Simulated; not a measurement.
Method: DFT PBE, scalar-relativistic, plane waves, PAW. All cells share a 420 eV cutoff and Γ-centred k meshes spaced at most about 0.3 Å⁻¹ (about 0.25 or finer for metals, 2π included). No spin polarisation.

These are static total energies at zero pressure.

Two forms of CdBi3O were relaxed alike.

A.

```yaml
crystal:
  lattice:
    - [3.35700, 1.93816, 3.34738]
    - [-3.35700, 1.93816, 3.34738]
    - [0.00000, -3.87633, 3.34738]
  atoms:
    - { symbol: Cd, position: [0.00000, 0.00000, 0.00000] }
    - { symbol: Bi, position: [0.00000, 0.50000, 0.50000] }
    - { symbol: Bi, position: [0.50000, 0.00000, 0.50000] }
    - { symbol: Bi, position: [0.50000, 0.50000, 0.00000] }
    - { symbol: O, position: [0.50000, 0.50000, 0.50000] }
```

B.

```yaml
crystal:
  lattice:
    - [5.02233, 0.00000, 0.00000]
    - [0.00000, 5.02233, 0.00000]
    - [0.00000, 0.00000, 5.02233]
  atoms:
    - { symbol: Cd, position: [0.00000, 0.00000, 0.00000] }
    - { symbol: Bi, position: [0.00000, 0.50000, 0.50000] }
    - { symbol: Bi, position: [0.50000, 0.00000, 0.50000] }
    - { symbol: Bi, position: [0.50000, 0.50000, 0.00000] }
    - { symbol: O, position: [0.50000, 0.50000, 0.50000] }
```

Task: Which form is favoured at zero pressure, and by what margin per atom?

Result: A is lower, by 26 meV/atom. A has space group R-3m (No. 166), 26.1 Å³/atom and no gap on its mesh; B has the antiperovskite type, space group Pm-3m (No. 221), 25.3 Å³/atom and no gap. Counting Bi or Cd atoms around O (for each partner element, those within 1.25 times its shortest distance or 1.15 times the sum of covalent radii, where it is the nearest in units of that sum or under 1.3; the shortest distance is added where it is long for a bond), A has O 6 from 2.6 Å and B has O 6. The lower one is the more open, so pressure narrows the difference. In A, Cd has 6 Bi at 3.36 Å; around Bi lie 2 O at 2.56 Å, 4 Bi at 3.36 Å and 2 Cd at 3.36 Å; around O lie 6 Bi at 2.56 Å. In B, Cd is surrounded by 12 Bi at 3.55 Å; Bi is surrounded by 2 O at 2.51 Å, 4 Cd at 3.55 Å and 8 Bi at 3.55 Å; around O lie 6 Bi at 2.51 Å. Both come from invented guesses. The lowest form computed isn't among them: it has space group P4/mmm (No. 123), 28.1 Å³/atom and lies 33 meV/atom below the best shown.

For metals, differences of a few meV/atom aren't resolved. Spin–orbit coupling, which can matter for Bi, is left out. Cells relaxed within their symmetry can be saddle points. Some candidate types were left out of the draw beforehand, so a known form may be missing.
